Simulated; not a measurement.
## ZrGeSe in the PbFCl-type structure

Level of theory: DFT, PBE with spin–orbit coupling, two-component spinors; plane waves to 420 eV with PAW datasets, Γ-centred 8×8×4 mesh, 0.05 eV Gaussian smearing. The datasets are the program's generated set soft_2.

```
Zr Ge Se
1.0
     3.72835    0.00000    0.00000
     0.00000    3.72835    0.00000
     0.00000    0.00000    8.39927
Zr Ge Se
2 2 2
Direct
  0.50000 0.00000 0.26160
  0.00000 0.50000 0.73840
  0.00000 0.00000 0.00000
  0.50000 0.50000 0.00000
  0.50000 0.00000 0.62171
  0.00000 0.50000 0.37829
```

The start was a prototype's sites filled with these elements; the Crystallography Open Database holds the compound in this structure.

The run above is the reference. The same cell was run again with other input settings; several of them aren't fit for production, so the rows show the settings' effect and aren't properties of the material.

| keys changed | outcome | ΔE (meV/atom) | P (GPa) | gap on the mesh (eV) | cell moment (μB) | largest force component (eV/Å) | SCF iterations | rough core-seconds | new warnings |
| --- | --- | --- | --- | --- | --- | --- | --- | --- | --- |
| none (reference) | converged | 0.0 | 0.0 | metal | 0.00 (no moment typed) | 0.005 | – | – | – |
| hamiltonian.hubbard: {"sites": [{"species": "Zr", "l": "d", "u_eff": 3.0}], "double_counting": "amf"} | converged | – | 0.1 | metal | 0.00 (no moment typed) | 0.047 | 11 | 270 | filled band counts differ across k points |
| scf.occupations.width: 0.05 → null; scf.occupations.method: "gaussian" → "tetrahedron" | converged | 0.5 | 0.0 | metal | 0.00 (no moment typed) | 0.047 | 11 | 130 | band table not solved further; tetrahedron derivatives may miss energy slope |
| scf.eigensolver.kind: "davidson"; kpoints.mp_grid.shift: [0.5, 0.5, 0.5] | converged | 0.4 | -0.1 | 0.19 | 0.00 (no moment typed) | 0.059 | 11 | 100 | – |
| scf.mixing.algorithm: "broyden"; scf.mixing.beta: 0.7 | converged | 0.0 | 0.0 | metal | 0.00 (no moment typed) | 0.005 | 11 | 130 | – |

ΔE is the energy with the smearing extrapolated to zero. It is left out where the change alters the Hamiltonian or the spin treatment. The varied runs start from atomic densities (corrected by the program's trained start where that serves), with the default search for lower states unless a row changes it.

Q: What happens with these changes: kpoints.mp_grid.grid: [8, 8, 4] → [6, 6, 3]; scf.convergence.dr2_threshold: 1e-08?

A: outcome converged, ΔE (meV/atom) -1.5, P (GPa) 0.0, gap on the mesh (eV) metal, cell moment (μB) 0.00 (no moment typed), largest force component (eV/Å) 0.032, SCF iterations 11, rough core-seconds 50, new warnings stress scf threshold loose.

Q: What happens with these changes: scf.n_extra_bands: 32; kpoints.mp_grid.grid: [8, 8, 4] → [6, 6, 3]?

A: outcome converged, ΔE (meV/atom) -1.5, P (GPa) 0.0, gap on the mesh (eV) metal, cell moment (μB) 0.00 (no moment typed), largest force component (eV/Å) 0.032, SCF iterations 10, rough core-seconds 80.

2 further runs (cut off, refused for memory, with changed atoms or starts, or in doubt) are left out. The relaxed cell is 4 % larger in volume than the cell of this structure in the Crystallography Open Database (18.70 Å³/atom, 1964).

Hardware used for the timed runs behind this: 4 threads of Arm Neoverse V2. The hosts were shared, and the program was a development build.
